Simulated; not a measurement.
Method: DFT PBE, scalar-relativistic, plane waves, PAW. Several structures of RbAl2 were relaxed, and the powder pattern of one of them was computed from 10° to 70° in 2θ (λ = 1.5406 Å; lines under 1 % are left out).

Cu Kα1 powder pattern (kinematic, no thermal factors).
2θ (°) (relative intensity): 16.70 (9), 18.40 (34), 23.70 (100), 24.95 (65), 30.17 (40), 33.77 (39), 37.90 (3), 38.72 (20), 41.12 (45), 42.44 (31), 44.67 (2), 48.50 (14), 51.19 (1), 52.30 (8), 54.23 (39), 54.67 (19), 55.30 (7), 57.33 (2), 58.19 (12), 60.16 (5), 62.91 (5), 65.42 (11), 66.38 (8), 68.05 (1), 68.22 (4)

Question: Which structure gives it?
A.

Space group P-6m2 (No. 187). a = 3.147 Å, b = 3.147 Å, c = 15.265 Å, α = 90.00°, β = 90.00°, γ = 120.00°
```
atom  site  symmetry       x       y       z
  Rb    1a      -6m2  0.0000  0.0000  0.0000
  Al    2h       3m. 0.3333  0.6667  0.7905
```

B.

Space group P4/mmm (No. 123). a = 5.305 Å, b = 5.305 Å, c = 4.817 Å, α = 90.00°, β = 90.00°, γ = 90.00°
| atom | site | symmetry | x | y | z |
| --- | --- | --- | --- | --- | --- |
| Rb | 1d | 4/mmm | 0.5000 | 0.5000 | 0.5000 |
| Al | 2g | 4mm | 0.0000 | 0.0000 | 0.2501 |

C.

Space group I4/mmm (No. 139). a = 3.734 Å, b = 3.734 Å, c = 13.297 Å, α = 90.00°, β = 90.00°, γ = 90.00°
```tsv
atom	site	symmetry	x	y	z
Rb	2a	4/mmm	0.0000	0.0000	0.0000
Al	4e	4mm	0.0000	0.0000	0.2799
```

Answer: B. Its strongest line, at 2θ = 23.70°, has d = λ/(2 sin θ) = 3.751 Å and is the (1 1 0) reflection of the conventional P4/mmm cell with a = 5.305 Å, c = 4.817 Å. The others have their strongest lines at 34.9° (A); 31.3° (C).

The cells needn't be stable.
